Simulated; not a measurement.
# Trial structures of Al5As: starts and ends

Level of theory: DFT PBE, scalar-relativistic, plane waves, PAW. Settings: cutoff 420 eV, Γ-centred meshes spaced at most about 0.3 Å⁻¹, and about 0.25 Å⁻¹ or finer for metals (2π included), Gaussian smearing. No spin polarisation in the final relaxations.

Each guess was relaxed in cell and atoms at zero pressure, within the symmetry of its start. Temperature and zero-point effects are left out. Coordination counts Al atoms around As (those within 1.25 times the shortest such distance or 1.15 times the sum of covalent radii, 1.27 where that leaves under three; a plus sign parts nearer from farther groups; the shortest distance is added where it exceeds 1.18 times the sum of covalent radii).

```
guess    made from  start group  V start (Å³/atom)       end group  V end (Å³/atom)  coordination at the end  gap on mesh (eV)  E over the lowest end (meV/atom)
    1  random cell       P4/mmm               20.0          P4/mmm             26.5                     As 4                 0                               458
    2  random cell        P-6m2               17.2           P-6m2             27.9                     As 3                 0                               387
    3   TmCu5 type        F-43m               14.5           F-43m             17.8         As 16 from 3.1 Å                 0                                41
    4  random cell         Cmmm               19.8            Cmmm             17.9         As 14 from 2.9 Å                 0                                 0
    5    KAu5 type       P6/mmm               15.5  P6/mmm (CaCu5)             18.8       As 6+12 from 3.1 Å                 0                                91
    6  random cell        F-43m               19.3           F-43m             32.2                     As 4                 0                               463
    7  random cell       P6/mmm               32.8               ?                ?                        ?                 ?                                 ?
```

Guess 7 as it starts:

```
Al As
1.0
     6.57906    0.00000    0.00000
    -3.28953    5.69763    0.00000
     0.00000    0.00000    5.24286
Al As
5 1
Cartesian
  0.0000 0.0000 1.2459
  0.0000 0.0000 3.9970
  3.2895 0.0000 2.6214
  -1.6448 2.8488 2.6214
  1.6448 2.8488 2.6214
  0.0000 0.0000 2.6214
```

Problem. Fill in the missing row: what does this guess relax into, and where does it rank?

Solution. It ends in space group P6/mmm (No. 191), with a = 5.428 Å, c = 7.967 Å, 33.9 Å³/atom and no gap. It lies 0.60 eV/atom over the lowest end, above guess 6 and so the highest of the set. Counting Al atoms around As, this end has As 8 and the lowest (guess 4) has As 14 from 2.9 Å.

```
CELL_PARAMETERS angstrom
5.42824 0.00000 0.00000
-2.71412 4.70100 0.00000
0.00000 0.00000 7.96722
ATOMIC_POSITIONS crystal
Al 0.00000 0.00000 0.18339
Al 0.00000 0.00000 0.81661
Al 0.50000 0.00000 0.50000
Al 0.00000 0.50000 0.50000
Al 0.50000 0.50000 0.50000
As 0.00000 0.00000 0.50000
```

Formation energies are uncorrected and refer to the elements' standard structures at the same level.

Problem. Is the lowest end bound against the elements?

Solution. No: its formation energy is +0.20 eV/atom. It can't be a ground state, since the elements alone are lower.

For metals, differences of a few meV/atom aren't resolved. The reference form of As is held partly by dispersion forces, which this level lacks. Cells relaxed within their symmetry can be saddle points. A lower structure may well exist outside this small set. Some types were kept out of the candidates beforehand, so the set may lack a known form.

The seven ends fall into two groups: three dense ones within 91 meV/atom of the lowest, and four open ones at least 387 meV/atom above it. The likely reason is the aluminium majority, whose delocalised metallic bonding favours close packing and is poorly served by open frameworks. Density doesn't fix the order within either group: guess 3 is marginally denser than guess 4 yet higher, and guess 2 is more open than guess 1 yet lower. Nor does arsenic coordination alone decide, since guess 7 has As 8 but lies above the three- and fourfold ends.

The positive formation energy suggests a conflict between the two elements. Arsenic prefers few, short, polar covalent bonds to aluminium, as in zinc-blende AlAs, whereas the dense packing gives it many long contacts. Aluminium's surplus valence electrons also fit the absence of a gap. Because AlAs is itself bound against the elements, the natural competitor is a mixture of AlAs and aluminium, which puts the lowest end further from stability than its formation energy alone indicates.

Run times: 7 of the runs behind this (PBE cell relaxation; inputs of 6 atoms) took 35 s to 4.4 min of wall time each (median 73 s), on one thread of Arm Neoverse V1. Launch command: `dft run input.yaml --threads 1 --pin off --max-ram 2560MiB --backend cpu --events-out ev --progress --plain --runs-dir out`. The hosts were shared, and the program was a development build.
